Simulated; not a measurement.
CsCl-type YN

Method: PBE, scalar-relativistic; no spin polarisation; PAW, 420 eV, Γ-centred 8×8×4 mesh, 0.05 eV Gaussian smearing; PAW files: the program's generated set soft_2.

```
CELL_PARAMETERS angstrom
2.99596 0.00000 0.00000
0.00000 2.99596 0.00000
0.00000 0.00000 5.99193
ATOMIC_POSITIONS crystal
Y 0.00000 0.00000 0.00000
N 0.50000 0.50000 0.25000
Y 0.00000 0.00000 0.50000
N 0.50000 0.50000 0.75000
```

This is a trial structure; measured cells of the compound in the Crystallography Open Database are in space group Fm-3m (rock salt).

The cell above (space group Pm-3m at a tolerance of 0.05 Å) comes from a relaxation within its symmetry on a finer mesh. All atoms were then moved at random (spread 0.10 Å) and the cell was relaxed without symmetry.

Question: Is the structure a local minimum under this test?

Answer: It doesn't stay. The energy falls by 741.5 meV/atom and the symmetry goes from Pm-3m to P6_3mc (No. 186, tolerance 0.05 Å), with a volume change of 9.1 %. The gap goes from zero (metallic) to 0.11 eV (close to the smearing width).

The relaxed cell:

```
CELL_PARAMETERS angstrom
3.27585 0.87804 0.00001
0.87804 3.27586 0.00000
0.00002 0.00000 5.89268
ATOMIC_POSITIONS crystal
Y 0.81044 0.82468 0.99203
N 0.47708 0.49142 0.25414
Y 0.14379 0.15806 0.49196
N 0.47712 0.49132 0.75427
```

Conventional cell at that tolerance: a = 3.39 Å, b = 3.39 Å, c = 5.89 Å, α = 90.00°, β = 90.00°, γ = 120.00°.

```csv
"step (a selection, trial steps included)",E − E(end) (meV/atom)
1,886.8
3,553.2
4,384.4
6,230.5
8,115.0
9,100.9
11,100.7
13,100.7
15,22.1
16,1.9
18,1.3
20,0.1
21,0.0
23,0.0
```

The k-mesh is coarse, so small energy differences aren't converged.

Wall time of the runs with 4 atoms in the input, where recorded: PBE single point, 2.6 s; PBE cell relaxation, 4.3 min. They ran on 2 threads of AMD EPYC 7R43 (Zen 3). Launch command: `dft run input.yaml --threads 2 --pin off --max-ram 2662MiB --backend cpu --events-out ev --progress --plain --runs-dir out`. The times give a sense of scale, and aren't a controlled comparison. The hosts were shared, and the program was a development build.
